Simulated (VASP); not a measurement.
Here is a VASP 6.6.1 calculation.

INCAR

```
PREC = Accurate ; ENCUT = 520
EDIFF = 1E-6 ; ISMEAR = 0
SIGMA = 0.05 ; LREAL = F
LASPH = T ; NELM = 150
ALGO = Normal ; ISIF = 2
LWAVE = F ; LCHARG = T
ISPIN = 2 ; MAGMOM = 7 0
LORBIT = 11 ; NUPDOWN = 4
LMAXMIX = 6 ; LDAU = T
LDAUTYPE = 2 ; LDAUL = 3 -1
LDAUU = 8 0 ; LDAUJ = 0 0
LDAUPRINT = 1 ; GGA = PS
LELF = T ; LVHAR = T
```

The input KPOINTS:

```
Automatic mesh
0
Gamma
  7 7 7
```

The input POSCAR:

```
GdO
1.0
    2.8018137600      0.0000000000      0.0000000000
    0.0000000000      2.8018137600      0.0000000000
    0.0000000000      0.0000000000      2.8018137600
Gd O
1 1
Direct
    0.0000000000      0.0000000000      0.0000000000
    0.5000000000      0.5000000000      0.5000000000
```

Potentials or basis: VASP PAW PBE potentials, release 64 (Gd, O).

Command:

```sh
$ cat potpaw_PBE.64/Gd/POTCAR potpaw_PBE.64/O/POTCAR > POTCAR
$ mpirun -np 1 vasp_std > vasp.out
```

(1) Estimate the pressure.

Results:

(1) 52.0 GPa.

Caveat: the moment is held away from its start; the pressure on the cell as given is tens of GPa; the PAW data sets were made with another functional, which shifts forces and pressure a little; the total moment is fixed, so each spin has its own Fermi level; a cell with one magnetic atom can't hold antiferromagnetic order, which such compounds often take.

Timing: the PBEsol+U single point behind this (2 atoms in its input) took 58 s on one MPI rank of Intel Xeon Platinum 8488C (Sapphire Rapids). The host was shared with other jobs.
